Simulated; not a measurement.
**Ge-73 nuclear quadrupole resonance in Ge2Pt at a changed volume**

Cell: a COD entry, relaxed with PBE at fixed cell and then changed (volume scaled by 0.94, ions relaxed).

Space group Pnnm (No. 58); a = 5.6610, b = 6.0705, c = 2.8545 Å.

| site | Wyckoff | site symmetry | x | y | z |
| --- | --- | --- | --- | --- | --- |
| Ge | 4g | ..m | 0.1638 | 0.6278 | 0.0000 |
| Pt | 2a | ..2/m | 0.0000 | 0.0000 | 0.0000 |

One atom of each set is listed.

Computed with an electronic-structure code: DFT, PBE, plane waves and PAW, scalar-relativistic, 420 eV cutoff, Γ-centred 8×8×16 k-points, Fermi–Dirac smearing 0.05 eV.

Ge-73: I = 9/2, Q = -196.0 mb (year-2017 value). Static lattice, zero field.

(1) At which frequencies do the Ge-73 NQR lines lie?

## Answers

(1) For I = 9/2 and η = 0 the lines are |C_Q|/24 times 1, 2, 3 and 4; η shifts the lowest up most. At large η the states mix, and weaker lines appear at sums of the main ones; lines under 5 % of the strongest are left out.

```json
{"site": "Ge", "atoms": "4", "V_zz (10²¹ V/m²)": "10.66", "C_Q (MHz)": "-50.5", "η": "0.45", "line frequencies (MHz)": "3.90, 4.36, 6.06, 8.25, 8.28"}
```

With no gap above 0.1 eV, as in a metal, the gradients converge slowly in k; expect changes of a tenth or more on a denser mesh. Without spin–orbit coupling the gradients at and beside Pt can be off by some per cent, at some sites by more. At this changed cell the PBE pressure is 17 GPa.

Timing: the run behind this (6 atoms in its input) took 55 s of wall time on one thread of AMD EPYC 9R45 (Zen 5), with a peak memory of 1.3 GiB. Launch command: `dft run input.yaml --threads 1 --pin off --max-ram 3072MiB --backend cpu --events-out ev --progress --plain --runs-dir out`. The host was shared, and the program was a development build.
